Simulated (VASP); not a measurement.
A run of VASP 6.6.1 is set up as follows.

INCAR

```
SYSTEM = PW
ALGO = Normal ; EDIFF = 1E-6
ENCUT = 520 ; GGA = PE
ISIF = 2 ; ISMEAR = 0
LASPH = .TRUE. ; LCHARG = .FALSE.
LREAL = .FALSE. ; LWAVE = .FALSE.
NBANDS = 16 ; NELM = 100
PREC = Accurate ; SIGMA = 0.1
```

The input KPOINTS:

```
k-points
0
G
  14 14 14
  0 0 0
```

POSCAR

```
PW
1.0
    3.0132881466      0.0000000000      0.0000000000
    0.0000000000      3.0132881466      0.0000000000
    0.0000000000      0.0000000000      3.0132881466
P W
1 1
Direct
    0.0000000000      0.0000000000      0.0000000000
    0.5000000000      0.5000000000      0.5000000000
```

Potentials or basis: VASP PAW PBE potentials, release 64 (P, W_sv).

Run with:

```console
$ cat potpaw_PBE.64/P/POTCAR potpaw_PBE.64/W_sv/POTCAR > POTCAR
$ mpirun -np 1 vasp_std > vasp.out
```

Predict the band gap on the k mesh.

none (metal or under the smearing width).

What does it give for the pressure?

0.2 GPa.

Spin-orbit coupling is left out, which matters for the levels of W.

Run time: the PBE single point behind this (2 atoms in its input) needed 14 s (wall time) on one MPI rank of Intel Xeon 6975P-C (Granite Rapids). The host was shared, so the time is rough.
